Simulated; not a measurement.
Theory: DFT PBE, scalar-relativistic, plane waves, PAW. All cells share a 420 eV cutoff and Γ-centred k meshes spaced about 0.3 Å⁻¹ or finer (0.25 for metals, 2π included). Collinear spin in cells that started with moments and kept them past the coarse steps, no spin elsewhere.

All energies are static (0 K, no zero-point motion). All come from trial cells, and lower structures may exist.

Question: Which of these relaxed structures of Ta2Ge5Mo is the lowest in energy?
A.

```cif
data_structure
_symmetry_space_group_name_H-M 'P4/mmm'
_symmetry_Int_Tables_number 123
_cell_length_a 3.3500
_cell_length_b 3.3500
_cell_length_c 11.5418
_cell_angle_alpha 90.000
_cell_angle_beta 90.000
_cell_angle_gamma 90.000
_cell_volume 129.53
loop_
_atom_site_label
_atom_site_type_symbol
_atom_site_symmetry_multiplicity
_atom_site_Wyckoff_symbol
_atom_site_fract_x
_atom_site_fract_y
_atom_site_fract_z
_atom_site_occupancy
Ta1 Ta 2 h 0.50000 0.50000 0.36871 1
Ge1 Ge 2 g 0.00000 0.00000 0.24568 1
Ge2 Ge 2 h 0.50000 0.50000 0.88306 1
Ge3 Ge 1 b 0.00000 0.00000 0.50000 1
Mo1 Mo 1 a 0.00000 0.00000 0.00000 1
```

B.

```cif
data_structure
_symmetry_space_group_name_H-M 'Amm2'
_symmetry_Int_Tables_number 38
_cell_length_a 3.5226
_cell_length_b 11.6782
_cell_length_c 6.8885
_cell_angle_alpha 90.000
_cell_angle_beta 90.000
_cell_angle_gamma 90.000
_cell_volume 283.38
loop_
_atom_site_label
_atom_site_type_symbol
_atom_site_symmetry_multiplicity
_atom_site_Wyckoff_symbol
_atom_site_fract_x
_atom_site_fract_y
_atom_site_fract_z
_atom_site_occupancy
Ta1 Ta 4 e 0.50000 0.23004 0.76729 1
Ge1 Ge 4 d 0.00000 0.38295 0.60170 1
Ge2 Ge 4 d 0.00000 0.16354 0.49334 1
Ge3 Ge 2 a 0.00000 0.00000 0.77670 1
Mo1 Mo 2 b 0.50000 0.00000 0.49865 1
```

C.

```cif
data_structure
_symmetry_space_group_name_H-M 'Fmmm'
_symmetry_Int_Tables_number 69
_cell_length_a 4.8884
_cell_length_b 8.6215
_cell_length_c 14.0888
_cell_angle_alpha 90.000
_cell_angle_beta 90.000
_cell_angle_gamma 90.000
_cell_volume 593.78
loop_
_atom_site_label
_atom_site_type_symbol
_atom_site_symmetry_multiplicity
_atom_site_Wyckoff_symbol
_atom_site_fract_x
_atom_site_fract_y
_atom_site_fract_z
_atom_site_occupancy
Ta1 Ta 8 i 0.00000 0.00000 0.81970 1
Ge1 Ge 16 m 0.50000 0.82862 0.84319 1
Ge2 Ge 4 a 0.00000 0.00000 0.00000 1
Mo1 Mo 4 b 0.50000 0.00000 0.00000 1
```

Answer: A. It has space group P4/mmm (No. 123); the next, C, with space group Fmmm (No. 69), lies 244 meV/atom higher. Largest moments: A no spin, C 0.8 μB, B no spin. Counting Ge atoms around Mo and Ta (those within 1.25 times the shortest such distance or 1.15 times the sum of covalent radii, 1.27 where that leaves under three), the lowest has Ta 9, Mo 10 and the next has Ta 9, Mo 6.

These runs have no spin–orbit coupling, which can matter for Ta. Another magnetic order may lie lower. With atoms moved at random, P4/mmm came back. Without a clear test, and held by symmetry: Fmmm and Amm2.

Some structure types and database cells were kept out of the candidates from the start, so a known form may be missing.

Cost: 6 of the runs behind this (PBE cell relaxation; inputs of 8 atoms) took 50 s to 21 min of wall time each (median 2.9 min), on one thread of Intel Xeon Platinum 8259CL (Skylake/Cascade Lake). Launch command: `dft run input.yaml --threads 1 --pin off --max-ram 2560MiB --backend cpu --events-out ev --progress --plain --runs-dir out`. The hosts were shared, so the times are rough. The program was a development build.
